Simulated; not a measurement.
Put YLu2O4 in P-3m1 (No. 164): Y on 1a; Lu on 2d; O on 2d and 2c. This trial cell of YLu2O4 was written down by chemical analogy.

The calculation used DFT PBE, scalar-relativistic, plane waves, PAW. Cutoff 420 eV, Γ-centred mesh, Gaussian smearing, no spin polarisation.

Energies over the elements count from the elements' standard structures at the same level (O₂ as a molecule), with no fitted energy shifts.

Q: Give the relaxed lattice parameters and positions.

A:

Space group P-3m1 (No. 164). a = 3.700 Å, b = 3.700 Å, c = 10.159 Å, α = 90.00°, β = 90.00°, γ = 120.00°
```
atom  site  symmetry       x       y       z
   Y    1a      -3m. 0.0000  0.0000  0.0000
  Lu    2d       3m. 0.6667  0.3333  0.6980
   O    2d       3m. 0.6667  0.3333  0.9064
   O    2c       3m. 0.0000  0.0000  0.2875
```

Around Y lie 6 O at 2.34 Å, 2 O at 2.92 Å, 6 Y at 3.70 Å and 6 Lu at 3.74 Å; around Lu lie 4 O at 2.12–2.14 Å, 6 Lu at 3.70 Å and 3 Y at 3.74 Å; O on its first site has 1 Lu at 2.12 Å and 3 Y at 2.34 Å; O on its second site is surrounded by 3 Lu at 2.14 Å, 3 O at 2.91 Å and 1 Y at 2.92 Å. Another local minimum with the same sites may exist.

Q: Where does its energy lie, and is it a metal?

A: The energy over the elements is −3.20 eV/atom and the gap on the 12×12×4 mesh of the 7-atom cell is 0 eV (a metal).

The last run used Gaussian smearing of 0.10 eV. An odd number of electrons in the primitive cell allows no gap without spin; a larger cell or a magnetic state could open one. A structure relaxed within its symmetry needn't be a true minimum. Another cell of the same search, in R-3m, lies 31 meV/atom lower, so this cell isn't the stable form at this level.

Run times: 3 of the runs behind this (PBE cell relaxation; inputs of 7 atoms) needed 73 s to 5.6 min of wall time each, on 1 to 4 threads of Arm Neoverse V2. Launch command of the longest: `dft run input.yaml --threads 1 --pin off --max-ram 2560MiB --backend cpu --events-out ev --progress --plain --runs-dir out`. The hosts were shared with other jobs. The program was a development build.
